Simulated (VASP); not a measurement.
Input of a VASP 6.6.1 run:

File INCAR:

```
PREC = Accurate ; ENCUT = 520
EDIFF = 1E-7 ; ISMEAR = 0
SIGMA = 0.02 ; LREAL = F
LASPH = T ; NELM = 60
ALGO = Fast ; ISIF = 2
LWAVE = F ; LCHARG = T
LDIPOL = T ; IDIPOL = 3
DIPOL = 0.5 0.5 0.500 ; GGA = PE
IVDW = 12 ; LELF = T
LVHAR = T ; LVACPOTAV = T
NBANDS = 18
```

KPOINTS

```
Automatic mesh
0
Gamma
  9 9 1
```

POSCAR

```
Te2Pt
1.0
    3.8140000000      0.0000000000      0.0000000000
   -1.9070000000      3.3030208900      0.0000000000
    0.0000000000      0.0000000000     32.0000000000
Pt Te
1 2
Direct
    0.0000000000      0.0000000000      0.5000000000
    0.3333333333      0.6666666667      0.5405781250
    0.6666666667      0.3333333333      0.4594218750
```

Potentials or basis: VASP PAW PBE potentials, release 64 (Pt, Te).

Launch:

```sh
$ cat potpaw_PBE.64/Pt/POTCAR potpaw_PBE.64/Te/POTCAR > POTCAR
$ mpirun -np 1 vasp_std > vasp.out
```

(1) Predict the largest force.

(2) Estimate the dispersion energy per atom.

(3) What does it give for the band gap on the k mesh?

Answers

(1) 2.795 eV/Å.

(2) -0.382 eV.

(3) 0.76 eV, indirect (least direct gap 1.20 eV).

Caveat: spin-orbit coupling is left out, which moves the levels of the heavy elements.

Cost: the PBE+D3(BJ) single point behind this (3 atoms in its input) needed 71 s on one MPI rank of AMD EPYC 9R45 (Zen 5). The host was shared with other jobs.
